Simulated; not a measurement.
Theory: DFT PBE, scalar-relativistic, plane waves, PAW. All cells share a 420 eV cutoff and Γ-centred k meshes spaced at most about 0.3 Å⁻¹ (about 0.25 or finer for metals, 2π included). Spin is collinear.

Temperature and zero-point effects are left out.

Compare these two cells of AlCoC4N4, each relaxed at this level.

1. (parallel moments up to 1.8 μB)

```xyz
10
Lattice="5.8147 0.0000 0.0000 0.0000 5.8147 0.0000 0.0000 0.0000 5.8147" Properties=species:S:1:pos:R:3 pbc="T T T"
Al    0.0000    0.0000    0.0000
Co    2.9073    2.9073    2.9073
C     1.1350    1.1350    1.1350
C     1.1350    4.6797    4.6797
C     4.6797    1.1350    4.6797
C     4.6797    4.6797    1.1350
N     1.8101    1.8101    1.8101
N     1.8101    4.0046    4.0046
N     4.0046    1.8101    4.0046
N     4.0046    4.0046    1.8101
```

2. (parallel moments up to 1.4 μB)

```xyz
10
Lattice="5.6517 0.0000 0.0000 0.0000 5.6517 0.0000 0.0000 0.0000 5.6517" Properties=species:S:1:pos:R:3 pbc="T T T"
Al    2.8258    2.8258    2.8258
Co    0.0000    0.0000    0.0000
C     1.0823    1.0823    1.0823
C     1.0823    4.5694    4.5694
C     4.5694    1.0823    4.5694
C     4.5694    4.5694    1.0823
N     1.7633    1.7633    1.7633
N     1.7633    3.8884    3.8884
N     3.8884    1.7633    3.8884
N     3.8884    3.8884    1.7633
```

Problem. Which placement of the atoms is lower in energy, and by how much?

Solution. Cell 2 is lower, by 182 meV/atom. The two share one framework of sites and differ in which element sits where. Cell 1 has space group P-43m (No. 215), 19.7 Å³/atom and no gap on its mesh; cell 2 has space group P-43m (No. 215), 18.1 Å³/atom and no gap. The shortest distance is 1.17 Å (C–N) in cell 1 and 1.18 Å (C–N) in cell 2. The denser one is the lower, and pressure would at first widen the difference. Even the lower one lies +0.10 eV/atom against the reference forms of the elements (uncorrected), a margin that errors in the energy of the gaseous reference can exceed. In cell 1, around Al lie 4 C at 1.97 Å; around Co lie 4 N at 1.90 Å; C has 1 N at 1.17 Å and 1 Al at 1.97 Å; N is surrounded by 1 C at 1.17 Å and 1 Co at 1.90 Å. In cell 2, Al has 4 N at 1.84 Å; Co has 4 C at 1.87 Å; C is surrounded by 1 N at 1.18 Å and 1 Co at 1.87 Å; around N lie 1 C at 1.18 Å and 1 Al at 1.84 Å. Both come from invented guesses.

In such compounds of Co a zero gap at this level may well be an artefact, since no Hubbard U is applied. The magnetic state reached may not be the lowest. Cells relaxed within their symmetry can be saddle points.
